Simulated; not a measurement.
## SrHfN2 (ordering on rocksalt): gap against strain (isotropic on every length)

SrHfN2 as one 4-atom ordering (R-3m) on the rocksalt lattice, relaxed with r2SCAN, then strained (isotropic on every length; changes of length per length, axes as in the cell below) with the atoms relaxed again within the symmetry that is left. It is trigonal, R-3m (No. 166); a = 3.341 Å, c = 17.711 Å in the conventional setting, 14.27 Å³ an atom. Around Sr lie 6 N at 2.63 Å; around Hf lie 6 N at 2.26 Å; around N lie 3 Hf at 2.26 Å and 3 Sr at 2.63 Å. No spin polarisation and no zero-point or thermal motion; the cell was built from a prototype and may be hypothetical.

```
CELL_PARAMETERS angstrom
1.67060 0.96452 5.90375
-1.67060 0.96452 5.90375
0.00000 -1.92904 5.90375
ATOMIC_POSITIONS crystal
Sr 0.00000 0.00000 0.00000
Hf 0.50000 0.50000 0.50000
N 0.23280 0.23280 0.23280
N 0.76720 0.76720 0.76720
```

Gaps are the least over each mesh (r2SCAN 8×8×8, HSE06 6×6×6 when unstrained) and the special points, which keep their unstrained names; stress is the change from the unstrained cell, compression positive.

```csv
strain (%),"gap, r2SCAN (eV)","gap, HSE06 (eV)","edges, HSE06","mean stress, r2SCAN (GPa)","energy rise, r2SCAN (meV/atom)"
-4.0,0.381,0.931,Γ → F,+26.61,122.8
0.0,0.632,1.187,Γ → F,0.00,0.0
+4.0,0.792,1.339,Γ → F,-15.31,94.5
```

Q: Estimate the row for a strain of -2.5 %.

A:
```csv
strain (%),"gap, r2SCAN (eV)","gap, HSE06 (eV)","edges, HSE06","mean stress, r2SCAN (GPa)","energy rise, r2SCAN (meV/atom)"
-2.5,0.487,1.041,Γ → F,+14.97,45.6
```

Between zero and the nearest strains the slope of the HSE06 gap against strain is +0.058 eV per percent for negative and +0.038 for positive strain.

Spin-orbit coupling is left out, which matters wherever the heavy atoms make up the band edges.

Wall times with 4 atoms in the input: r2SCAN single point (4 runs), 8.9 to 22 s each; HSE06 single point (4 runs), 4.1 to 6.2 min each. They ran on 2 to 4 threads of Intel Xeon at 2.5 GHz (Skylake/Cascade Lake), where recorded. Launch command of the longest: `dft run input.yaml --threads 2 --pin off --max-ram 2211MiB --backend cpu --events-out ev --progress --plain --runs-dir out`. The times give a sense of scale, and aren't a controlled comparison. Some hosts were shared, so the times are rough. The program was a development build.
